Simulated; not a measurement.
Input of a run:

The input input:

```
crystal:
  lattice:
    - [0.0, 2.78673, 2.78673]
    - [2.78673, 0.0, 2.78673]
    - [2.78673, 2.78673, 0.0]
  atoms:
    - { symbol: Ta, position: [0.0, 0.0, 0.0] }
    - { symbol: P, position: [0.75, 0.75, 0.75] }
hamiltonian:
  xc:
    exchange: hjs_pbesol
    correlation: pbesol
    exx: { coeff: 0.25, omega: 0.207 }
  pseudopotentials: { kind: paw }
kpoints:
  mp_grid: { grid: [4, 4, 4] }
  band_path:
    path:
      - [[0.0, 0.0, 0.0], [0.5, 0.0, 0.5], [0.5, 0.25, 0.75], [0.375, 0.375, 0.75], [0.0, 0.0, 0.0], [0.5, 0.5, 0.5], [0.625, 0.25, 0.625], [0.5, 0.25, 0.75], [0.5, 0.5, 0.5], [0.375, 0.375, 0.75]]
      - [[0.625, 0.25, 0.625], [0.5, 0.0, 0.5]]
    npoints: 4
scf:
  occupations: { method: fermi_dirac, width: 0.05 }
  n_extra_bands: 6
output:
  forces: true
  stress: true
  eigenvalues: true
  fatbands: false
  write_density: true
  write_potential: true
  elf: true
  volumetric_format: npy
```

(1) What does it give for the band gap on the k mesh?

(2) Estimate the pressure.

Answers

(1) none (metal or under the smearing width).

(2) -4.8 GPa.

Caveat: the k mesh is coarse (spacing up to 0.49 Å⁻¹), so the values aren't converged, least of all with exact exchange; spin-orbit coupling is left out, which moves the levels of the heavy elements; the PAW data sets come from PBE, with cores solved anew for the run's functional, which leaves a small shift of forces and pressure; the thresholds are loose for stress.

Run time: the HSEsol band structure behind this (2 atoms in its input) took 77 s (wall time) on one NVIDIA H100 GPU, with 2 threads of AMD EPYC 7R13 (Zen 3). The host was shared, and the program was a development build.
